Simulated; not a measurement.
**Rh, bcc: geometry optimisation**

All numbers below come from an electronic-structure code, DFT, RPBE, plane waves (420 eV) with PAW, scalar-relativistic. The PAW files were generated under PBE, with cores re-solved for the functional.

k-point mesh 15×15×15, Fermi-Dirac smearing 0.1 eV, no spin polarisation. Cell and atoms relax.

Starting structure:

```
Rh
1.0
    -1.50926    1.50926    1.50926
     1.50926   -1.50926    1.50926
     1.50926    1.50926   -1.50926
Rh
1
Direct
  0.00000 0.00000 0.00000
```

What cell does the relaxation end in?

Im-3m with a = 3.093 Å; 14.79 Å³ per atom against 13.75 at the start (7.5 %).

How much energy does the relaxation gain?

56.3 meV per atom.

Time and hardware: the RPBE relaxation behind this took 4 s of wall time on 2 threads (processor not recorded). The program was a development build.
